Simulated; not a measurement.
Computed with DFT PBE, scalar-relativistic, plane waves, PAW. Settings: cutoff 420 eV, Γ-centred meshes spaced at most about 0.3 Å⁻¹, and about 0.25 Å⁻¹ or finer for metals (2π included), Gaussian smearing. Spin is collinear in cells that carry moments; the others ran without spin or lost their moments.

Temperature and zero-point effects are left out.

Task: Which of these relaxed structures of Ni2SeF2 is the lowest in energy?
1.
(parallel moments up to 0.7 μB)
Space group P4/mmm (No. 123). a = 3.692 Å, b = 3.692 Å, c = 5.307 Å, α = 90.00°, β = 90.00°, γ = 90.00°
```csv
atom,site,symmetry,x,y,z
Ni,1a,4/mmm,0.0000,0.0000,0.0000
Ni,1d,4/mmm,0.5000,0.5000,0.5000
Se,1c,4/mmm,0.5000,0.5000,0.0000
F,2e,mmm.,0.0000,0.5000,0.5000
```

2.
(no moments)
Space group P-3m1 (No. 164). a = 3.287 Å, b = 3.287 Å, c = 7.407 Å, α = 90.00°, β = 90.00°, γ = 120.00°
| atom | site | symmetry | x | y | z |
| --- | --- | --- | --- | --- | --- |
| Ni | 2d | 3m. | 0.6667 | 0.3333 | 0.3037 |
| Se | 1b | -3m. | 0.0000 | 0.0000 | 0.5000 |
| F | 2d | 3m. | 0.3333 | 0.6667 | 0.1793 |

Result: 2. The other, cell 1, lies 190 meV/atom higher. Counting F or Se atoms around Ni (for each partner element, those within 1.25 times its shortest distance or 1.15 times the sum of covalent radii, where it is the nearest in units of that sum or under 1.3; a plus sign parts groups by distance over the sum of covalent radii; a slash parts the counts of unlike sites): cell 2 has Ni 3+3; cell 1 has Ni 4/6. Both come from invented guesses. The lowest form computed is the arrangement of cell 2 with opposed moments near 1.0 μB (P-3m1), 36 meV/atom below it.

Weakly bound directions are ill-defined at this level, which has no dispersion term (P-3m1), and this can change margins and order among such cells. A magnetic state wasn't ruled out in cells without spin, among them P-3m1. No Hubbard U is applied to the 3d shell of Ni. The magnetic state reached may not be the lowest. Cells relaxed within their symmetry can be saddle points. Some types were kept out of the candidates beforehand, so the set may lack a known form.
